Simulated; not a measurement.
Forms of Al₂InSb₃: one energy to predict

Theory: DFT PBE, scalar-relativistic, plane waves, PAW. Settings: cutoff 420 eV, Γ-centred meshes spaced at most about 0.3 Å⁻¹, and about 0.25 Å⁻¹ or finer for metals (2π included), Gaussian smearing. No spin polarisation.

Temperature and zero-point effects are left out. Rows are sorted by volume; energies count from the lowest form computed. Coordination counts Sb atoms around Al and In (those within 1.25 times the shortest such distance or 1.15 times the sum of covalent radii, 1.27 where that leaves under three; a plus sign parts nearer from farther groups).

```
row   form    source  atoms  coordination  V (Å³/atom)  gap on mesh (eV)  ΔE (meV/atom)
  1   Pmmn  invented     12    Al 6, In 6         25.4                 0              ?
  2   Pmm2  invented      6  Al 2, In 2+2         26.4                 0            325
  3   Pmm2  invented      6    Al 2, In 2         27.0                 0            337
  4  I-4m2  invented      6    Al 4, In 4         32.1              0.56              0
  5   P3m1  invented     12    Al 4, In 4         32.1              0.42             15
  6   P3m1  invented      6    Al 4, In 4         32.1              0.44              6
```

The cell of row 1:

```xyz
12
Lattice="4.9440 0.0000 0.0000 0.0000 5.8217 0.0000 0.0000 0.0000 10.5926" Properties=species:S:1:pos:R:3 pbc="T T T"
Al    0.0000    0.0000    0.8814
Al    0.0000    0.0000    8.2753
Al    2.4720    2.9109    9.7112
Al    2.4720    2.9109    2.3173
In    0.0000    0.0000    4.6101
In    2.4720    2.9109    5.9825
Sb    2.4720    0.0000    2.3822
Sb    2.4720    0.0000    6.6089
Sb    2.4720    0.0000    9.8755
Sb    0.0000    2.9109    0.7171
Sb    0.0000    2.9109    3.9838
Sb    0.0000    2.9109    8.2104
```

Task: How far above the lowest form does the open row lie?

Result: 191 meV/atom, which puts it above row 5 and below row 2. Counting Sb atoms around Al and In, row 1 has Al 6, In 6 and the lowest form (row 4) has Al 4, In 4.

An observed structure of this formula, if there is one, may be missing.

Spin–orbit coupling, which can matter for Sb, is left out. Kohn–Sham gaps at this level usually fall short of measured ones. The missing spin–orbit coupling can work the other way here. Cells relaxed within their symmetry can be saddle points. Some structure types and database cells were kept out of the candidates from the start, so a known form may be missing.

The open row's 191 meV/atom is the price of giving up the tetrahedral network. With four Sb neighbours around each cation, the average of four valence electrons per atom fills the sp³ bonding states and leaves the antibonding ones empty, which opens a gap. The six-coordinate form packs more tightly but spreads those electrons over longer, weaker contacts, and its cell also brings some Sb atoms close together, so part of the polar Al–Sb and In–Sb bonding is probably lost.

Density alone does not set the order: row 1 is the densest form, yet lies below rows 2 and 3. Their few Sb neighbours at small volume suggest still more contacts between like atoms or between cations. The three tetrahedral forms lie within 15 meV/atom, so rearranging Al and In costs little, and mixing entropy could favour a disordered alloy. Pressure should favour the compact row 1 over the tetrahedral forms, as in the parent antimonides. Stability against separation into AlSb and InSb remains untested.
